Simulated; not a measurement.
**Energy ranking of Ga2PdS3 structures**

These are results of DFT PBE, scalar-relativistic, plane waves, PAW, not measurements. All cells share a 420 eV cutoff and Γ-centred k meshes spaced at most about 0.3 Å⁻¹ (about 0.25 or finer for metals, 2π included). No spin polarisation.

Energies over the elements count from the elements' standard structures at the same level, with no fitted energy shifts.

All energies are static (0 K, no zero-point motion). The comparison covers the computed candidates alone. No dispersion correction is applied, so the spacing and binding between layers, chains or molecules are poorly described (P-4m2), and this can change margins and order among such cells. The reference form of S is held partly by dispersion forces, which this level lacks.

Invented guesses were relaxed alike, and ends that match in structure were merged. ΔE counts from the first row. Coordination counts S atoms around Ga and Pd (those within 1.25 times the shortest such distance or 1.15 times the sum of covalent radii, 1.27 where that leaves under three; a plus sign parts nearer from farther groups; the shortest distance is added where it exceeds 1.18 times the sum of covalent radii). The ends were matched against large subsets of the Crystallography Open Database and the Materials Project, so a missing match doesn't prove that a structure is unreported.

```json
{"#": "1", "reached from": "Ti2CuSb3 type (P-4m2)", "type and space group": "P-4m2 (No. 115)", "atoms": "6", "Å³/atom": "18.6", "coordination": "Ga 4+2, Pd 4", "ΔE (meV/atom)": "0", "gap on mesh (eV)": "0.00", "in databases": "no match"}
{"#": "2", "reached from": "ErB2Ru3 type (P6/mmm)", "type and space group": "P6/mmm (No. 191)", "atoms": "6", "Å³/atom": "20.1", "coordination": "Ga 6, Pd 12 from 3.6 Å", "ΔE (meV/atom)": "448", "gap on mesh (eV)": "0.00", "in databases": "no match"}
{"#": "3", "reached from": "random cell", "type and space group": "P6/mmm (No. 191)", "atoms": "6", "Å³/atom": "27.7", "coordination": "Ga 6 from 3.6 Å, Pd 2", "ΔE (meV/atom)": "471", "gap on mesh (eV)": "0.00", "in databases": "no match"}
{"#": "4", "reached from": "random cell", "type and space group": "P6/mmm (No. 191)", "atoms": "6", "Å³/atom": "29.4", "coordination": "Ga 6 from 3.0 Å, Pd 12+12 from 4.8 Å", "ΔE (meV/atom)": "695", "gap on mesh (eV)": "0.00", "in databases": "no match"}
```

The lowest: Space group P-4m2 (No. 115), tetragonal, a = 3.419 Å, c = 9.541 Å. Ga is surrounded by 4 S at 2.52 Å, 2 Pd at 3.09 Å and 2 S at 3.09 Å; around Pd lie 4 S at 2.42 Å; around S on a site of symmetry 2mm lie 4 Ga at 2.52 Å; around S on a site of symmetry -4m2 lie 4 Pd at 2.42 Å. Its energy over the elements is −0.21 eV/atom. Whether it is stable depends on the other phases of the system, which aren't compared here. An observed structure of this formula, if there is one, may be missing.

```
Ga Pd S
1.0
     3.41875    0.00000    0.00000
     0.00000    3.41875    0.00000
     0.00000    0.00000    9.54136
Ga Pd S
2 1 3
Direct
  0.00000 0.50000 0.73034
  0.50000 0.00000 0.26966
  0.00000 0.00000 0.00000
  0.00000 0.50000 0.34308
  0.50000 0.00000 0.65692
  0.50000 0.50000 0.00000
```

The second: Space group P6/mmm (No. 191), hexagonal, a = 6.496 Å, c = 3.297 Å. Ga is surrounded by 6 S at 2.50 Å, 2 Ga at 3.30 Å, 3 Pd at 3.75 Å and 3 Ga at 3.75 Å; around Pd lie 2 Pd at 3.30 Å, 12 S at 3.64 Å and 6 Ga at 3.75 Å; S is surrounded by 4 Ga at 2.50 Å, 6 S at 3.25–3.30 Å and 4 Pd at 3.64 Å. Counting S atoms around Ga and Pd, the first has Ga 4+2, Pd 4 and the second has Ga 6, Pd 12 from 3.6 Å. Cells relaxed within their symmetry can be saddle points.

Space group P6/mmm (No. 191). a = 6.496 Å, b = 6.496 Å, c = 3.297 Å, α = 90.00°, β = 90.00°, γ = 120.00°
```json
{"atom": "Ga", "site": "2c", "symmetry": "-6m2", "x": "0.3333", "y": "0.6667", "z": "0.0000"}
{"atom": "Pd", "site": "1a", "symmetry": "6/mmm", "x": "0.0000", "y": "0.0000", "z": "0.0000"}
{"atom": "S", "site": "3g", "symmetry": "mmm", "x": "0.5000", "y": "0.0000", "z": "0.5000"}
```

Some types were kept out of the candidates beforehand, so the set may lack a known form.
